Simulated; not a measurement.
Method: DFT PBE, scalar-relativistic, plane waves, PAW. Cutoff 420 eV, Γ-centred meshes of about 0.25 Å⁻¹ or finer for metals and 0.3 Å⁻¹ for insulators (2π included), Gaussian smearing. No spin polarisation.

Relaxed structures of TePtW5, with energies over the first row. Coordination counts Pt or W atoms around Te (for each partner element, those within 1.25 times its shortest distance or 1.15 times the sum of covalent radii, where it is the nearest in units of that sum or under 1.3; a plus sign parts groups by distance over the sum of covalent radii).

```
#    form                               sites  V (Å³/atom)  coordination  ΔE (meV/atom)
1  P4/nmm  Te 2c; Pt 2c; W 2c, 2c, 2c, 2c, 2c         17.1        Te 9+1              0
2  P4/mmm              Te 1b; Pt 1a; W 1c, 4i         18.1          Te 8            289
```

A further structure, relaxed alike:

```cif
data_structure
_symmetry_space_group_name_H-M 'P 1'
_symmetry_Int_Tables_number 1
_cell_length_a 3.2264
_cell_length_b 3.2264
_cell_length_c 24.6592
_cell_angle_alpha 90.000
_cell_angle_beta 90.000
_cell_angle_gamma 90.000
_cell_volume 256.69
loop_
_atom_site_label
_atom_site_type_symbol
_atom_site_fract_x
_atom_site_fract_y
_atom_site_fract_z
_atom_site_occupancy
Te1 Te 0.00000 0.50000 0.92245 1
Te2 Te 0.50000 0.00000 0.07755 1
Pt1 Pt 0.50000 0.00000 0.84551 1
Pt2 Pt 0.00000 0.50000 0.15449 1
W1 W 0.50000 0.00000 0.21614 1
W2 W 0.00000 0.50000 0.27626 1
W3 W 0.00000 0.50000 0.40415 1
W4 W 0.50000 0.00000 0.46790 1
W5 W 0.50000 0.00000 0.34013 1
W6 W 0.50000 0.00000 0.72374 1
W7 W 0.00000 0.50000 0.65987 1
W8 W 0.50000 0.00000 0.59585 1
W9 W 0.00000 0.50000 0.53210 1
W10 W 0.00000 0.50000 0.78386 1
```

Question: Where does it fall in the ranking, and at what energy?

Answer: It is the lowest, 99 meV/atom below row 1, with space group P4/nmm (No. 129) and 18.3 Å³/atom. Counting Pt or W atoms around Te, this cell has Te 5 and row 1 has Te 9+1. Around Te lie 4 Pt at 2.97 Å, 4 Te at 3.23 Å and 1 W at 3.42 Å; around Pt lie 4 W at 2.74 Å, 4 Te at 2.97 Å, 1 W at 3.00 Å and 4 Pt at 3.23 Å; W on its first site is surrounded by 4 W at 2.72 Å, 4 Pt at 2.74 Å, 1 W at 3.06 Å, 4 W at 3.23 Å and 1 Te at 3.42 Å; W on its second site has 8 W at 2.72–2.77 Å, 1 Pt at 3.00 Å and 5 W at 3.15–3.23 Å; 3 more sites not described.

Even the lowest cell shown lies +0.07 eV/atom against the elements' standard structures at this level. Spin–orbit coupling, which can matter for Pt, Te and W, is left out. Cells relaxed within their symmetry can be saddle points. Some candidate types were left out of the draw beforehand, so a known form may be missing.

Time and hardware: 3 of the runs behind this (PBE cell relaxation; inputs of 7 to 14 atoms) needed 3 to 15 min of wall time each, on one thread of Intel Xeon Platinum 8375C (Ice Lake). Launch command: `dft run input.yaml --threads 1 --pin off --max-ram 2560MiB --backend cpu --events-out ev --progress --plain --runs-dir out`. The hosts were shared, so the times are rough. The program was a development build.
